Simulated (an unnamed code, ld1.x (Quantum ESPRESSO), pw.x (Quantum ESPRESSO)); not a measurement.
**From atom to crystal: PAW potential for chromium**

* Element: chromium (Cr)
* Generator: ld1.x (Quantum ESPRESSO) 7.5
* Type: PAW
* Functional: PBE
* Relativity: scalar-relativistic
* Frozen core: [Ne]
* Valence charge: 14
* Reference configuration: 3s2 3p6 3d5 4s1 4p0
* Partial waves: 3s (bound): rcut 1.25, rcutus 1.70 bohr; 4s (bound): rcut 1.25, rcutus 1.70 bohr; 3p (bound): rcut 1.50, rcutus 1.70 bohr; 4p (bound, empty): rcut 1.50, rcutus 1.70 bohr; 3d (bound): rcut 1.60, rcutus 2.10 bohr; 3d channel at 1.45 Ry: rcut 1.60, rcutus 2.10 bohr
* Local potential: all-electron potential smoothed inside 1.30 bohr (lloc = -1)
* Core correction: a·sin(br)/r model core inside 1.15 bohr
* Augmentation charge: BESSEL, radius 0.90 bohr

Atomic tests: configuration tests: test run stopped at test 3 of 7 (negative rho), 1 before it not solved; lowest eigenvalue of the overlap operator: -75.88 (p channel); it is negative, so in a basis up to 400 Ry S is not positive definite.

Crystal test: diamond Cr in pw.x 7.5, no spin, 9³ k-points, Fermi–Dirac smearing 0.01 Ry, cutoffs 45/380 Ry. The lattice is a test structure that the element need not adopt, and mesh and smearing are coarse. Spin polarisation and strong correlation are left out, which matters for this element.

pw.x input:

```
&control
  calculation='scf', prefix='x', pseudo_dir='./', outdir='./tmp', tstress=.true., disk_io='low'
/
&system
  ibrav=0, nat=2, ntyp=1, ecutwfc=45, ecutrho=380, nbnd=23,
  occupations='smearing', smearing='fd', degauss=0.01
/
&electrons
  conv_thr=1e-09, mixing_beta=0.4, electron_maxstep=70
/
ATOMIC_SPECIES
Cr 1.0 Cr.UPF
CELL_PARAMETERS angstrom
  0.00000000 2.55300172 2.55300172
  2.55300172 0.00000000 2.55300172
  2.55300172 2.55300172 0.00000000
ATOMIC_POSITIONS crystal
Cr 0.0000 0.0000 0.0000
Cr 0.2500 0.2500 0.2500
K_POINTS automatic
9 9 9 0 0 0
```

```bash
pw.x < Cr.scf.in > Cr.scf.out
```

Q: How does the run end?

A: Failed (cdiaghg: S matrix not positive definite). The atomic test gives a lowest overlap eigenvalue of -75.88 in the p channel. The ghost test of this file was not conclusive. Its overlap operator is not positive definite. Atomic configuration tests: test run stopped at test 3 of 7 (negative rho), 1 before it not solved. The logarithmic derivative shows an extra or strongly shifted pseudo pole above the reference energy (p near 0.65 Ry). The log shows:

```
Message from routine setup:
     using ibrav=0 with symmetry is DISCOURAGED, use correct ibrav instead
     lattice parameter (alat)  =       6.8228  a.u.
     unit-cell volume          =     224.5846 (a.u.)^3
     number of electrons       =        28.00
     number of Kohn-Sham states=           23
     kinetic-energy cutoff     =      45.0000  Ry
     charge density cutoff     =     380.0000  Ry
     scf convergence threshold =      1.0E-09
     Exchange-correlation= SLA  PW   PBX  PBC
     number of k points=    35  Fermi-Dirac smearing, width (Ry)=  0.0100
     iteration #  1     ecut=    45.00 Ry     beta= 0.40
     Error in routine cdiaghg (70):
     S matrix not positive definite
```
